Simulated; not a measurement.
Trial structures of Si3Te: starts and ends

Computed with DFT PBE, scalar-relativistic, plane waves, PAW. Settings: cutoff 420 eV, Γ-centred meshes spaced at most about 0.3 Å⁻¹, and about 0.25 Å⁻¹ or finer for metals (2π included), Gaussian smearing. No spin polarisation in the final relaxations.

Each guess was relaxed in cell and atoms at zero pressure, within the symmetry of its start. Temperature and zero-point effects are left out. Coordination counts Si atoms around Te (those within 1.25 times the shortest such distance or 1.15 times the sum of covalent radii; a plus sign parts nearer from farther groups; the shortest distance is added where it is long for a bond).

```csv
guess,made from,start group,V start (Å³/atom),end group,V end (Å³/atom),coordination at the end,gap on mesh (eV),E over the lowest end (meV/atom)
1,Ti3Ga type,P6_3/mmc,21.6,P6_3/mmc,19.9,Te 6+6,0,0
2,random cell,P6/mmm,21.9,?,?,?,?,?
3,Al3Cu type,P4/mmm,19.5,P4/mmm,20.6,Te 8+2 from 3.7 Å,0,119
4,SnPd3 type,P4/mmm,17.0,P4/mmm,18.8,Te 8+4,0,283
5,Na3Hg type,Fm-3m,25.0,Fm-3m (BiF3 (D0_3)),18.6,Te 8+6,0,304
6,Pr3Sn type,Pm-3m,21.2,Pm-3m (Cu3Au (L1_2)),19.1,Te 12 from 3.0 Å,0,366
```

Guess 2 as it starts:

```cif
data_structure
_symmetry_space_group_name_H-M 'P 1'
_symmetry_Int_Tables_number 1
_cell_length_a 4.2086
_cell_length_b 4.2086
_cell_length_c 5.7109
_cell_angle_alpha 90.000
_cell_angle_beta 90.000
_cell_angle_gamma 120.000
_cell_volume 87.60
loop_
_atom_site_label
_atom_site_type_symbol
_atom_site_fract_x
_atom_site_fract_y
_atom_site_fract_z
_atom_site_occupancy
Si1 Si 0.50000 0.00000 0.50000 1
Si2 Si 0.00000 0.50000 0.50000 1
Si3 Si 0.50000 0.50000 0.50000 1
Te1 Te 0.00000 0.00000 0.50000 1
```

**Question.** Fill in the missing row: what does this guess relax into, and where does it rank?

**Answer.** It ends in space group P6/mmm (No. 191), with a = 5.774 Å, c = 2.767 Å, 20.0 Å³/atom and no gap. It lies 240 meV/atom over the lowest end, above guess 3 and below guess 4. Counting Si atoms around Te, this end has Te 6 and the lowest (guess 1) has Te 6+6. This end holds Te–Te chains (shortest 2.77 Å); the lowest (guess 1) holds Si–Si chains (shortest 2.52 Å).

```cif
data_structure
_symmetry_space_group_name_H-M 'P6/mmm'
_symmetry_Int_Tables_number 191
_cell_length_a 5.7743
_cell_length_b 5.7743
_cell_length_c 2.7672
_cell_angle_alpha 90.000
_cell_angle_beta 90.000
_cell_angle_gamma 120.000
_cell_volume 79.90
loop_
_atom_site_label
_atom_site_type_symbol
_atom_site_symmetry_multiplicity
_atom_site_Wyckoff_symbol
_atom_site_fract_x
_atom_site_fract_y
_atom_site_fract_z
_atom_site_occupancy
Si1 Si 3 g 0.50000 0.00000 0.50000 1
Te1 Te 1 b 0.00000 0.00000 0.50000 1
```

Formation energies are uncorrected and refer to the elements' standard structures at the same level.

**Question.** Is the lowest end bound against the elements?

**Answer.** No: its formation energy is +0.41 eV/atom. It can't be a ground state, since the elements alone are lower.

No dispersion correction is applied, so the spacing and binding between layers, chains or molecules are poorly described (P4/mmm at 20.6 Å³/atom), and this can change margins and order among such cells. These runs have no spin–orbit coupling, which can matter for Te. The reference form of Te is held partly by dispersion forces, which this level lacks. Cells relaxed within their symmetry can be saddle points. A lower structure may well exist outside this small set. Some types were kept out of the candidates beforehand, so the set may lack a known form.

Time and hardware: 6 of the runs behind this (PBE cell relaxation; inputs of 4 to 8 atoms) took 13 s to 3.1 min of wall time each (median 53 s), on one thread of Arm Neoverse V2. Launch command: `dft run input.yaml --threads 1 --pin off --max-ram 2560MiB --backend cpu --events-out ev --progress --plain --runs-dir out`. The hosts were shared with other jobs. The program was a development build.
